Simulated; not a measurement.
The calculation used an electronic-structure code, DFT PBE, scalar-relativistic, plane waves, PAW. All cells share a 420 eV cutoff and Γ-centred k meshes spaced at most about 0.3 Å⁻¹ (about 0.25 or finer for metals, 2π included). No spin polarisation.

Each guess is relaxed in cell and atoms at zero pressure, on a coarse mesh first where it starts far from rest and then on a converged one. The steps can't lower the symmetry of the start, but it can rise. Energies are static (0 K, no zero-point motion).

Two unrelaxed guesses for GaP2:

A.

```xyz
3
Lattice="4.6579 0.0000 0.0000 0.0000 4.6579 0.0000 0.0000 0.0000 2.1760" Properties=species:S:1:pos:R:3 pbc="T T T"
Ga    0.0000    0.0000    0.0000
P     0.0000    2.3290    0.0000
P     2.3290    0.0000    0.0000
```

B.

```xyz
3
Lattice="3.7275 0.0000 0.0000 -1.8637 3.2281 0.0000 0.0000 0.0000 4.3070" Properties=species:S:1:pos:R:3 pbc="T T T"
Ga    0.0000    0.0000    0.0000
P     0.0000    2.1521    2.1535
P     1.8637    1.0760    2.1535
```

**Question.** Do they relax into the same structure? If not, which is lower?

**Answer.** No. B ends lower, by 126 meV/atom. A: P4/mmm at 15.7 Å³/atom → P4/mmm at 20.7 Å³/atom; B: P6/mmm at 17.3 Å³/atom → P6/mmm (AlB2 type) at 17.3 Å³/atom. Counting P atoms around Ga (those within 1.25 times the shortest such distance or 1.15 times the sum of covalent radii, 1.27 where that leaves under three; the shortest distance is added where it exceeds 1.18 times the sum of covalent radii), the end of A has Ga 4 and the end of B has Ga 12 from 3.0 Å. The end of A holds P–P chains (shortest 2.38 Å); the end of B holds P–P nets (shortest 2.41 Å). End of A. Conventional cell: a = 5.117 Å, c = 2.377 Å. Ga is surrounded by 2 Ga at 2.38 Å and 4 P at 2.56 Å; around P lie 2 P at 2.38 Å and 2 Ga at 2.56 Å. End of B. Conventional cell: a = 4.167 Å, c = 3.450 Å. Ga is surrounded by 12 P at 2.96 Å and 2 Ga at 3.45 Å; around P lie 3 P at 2.41 Å and 6 Ga at 2.96 Å.

Ends held by symmetry can be saddle points. Neither end is the lowest form computed: that has the marcasite type, space group Pnnm (No. 58) and lies 0.44 eV/atom below the better end. Even the lowest of the cells shown lies +0.39 eV/atom against the elements. In P6/mmm, P4/mmm an odd number of electrons in the primitive cell allows no gap without spin; a larger cell or a magnetic state could open one. Some candidate types were left out of the draw beforehand, so a known form may be missing.
